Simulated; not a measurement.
A crystal in the bcc structure was computed with r²SCAN (all-electron LAPW, point nucleus), no spin polarisation, no spin–orbit coupling, Fermi–Dirac smearing of 0.1 eV, k-spacing 0.18 to 0.19 Å⁻¹. It has a₀ = 3.304 Å and B₀ = 202 GPa.

Q: Which is it?
A. Ta
B. W
C. Mn
D. K
E. Na

A: A. The five: Ta 3.304 Å, 202 GPa; W 3.169 Å, 319 GPa; Na 4.225 Å, 7.5 GPa; Mn 2.760 Å, 303 GPa; K 5.350 Å, 3.4 GPa.

Model structures, not the usual forms at ambient conditions (metastable or hypothetical): Mn. The k-mesh is modest, so these values aren't fully converged in k. Spin polarisation is left out, and a magnetic state may lie lower for Mn.
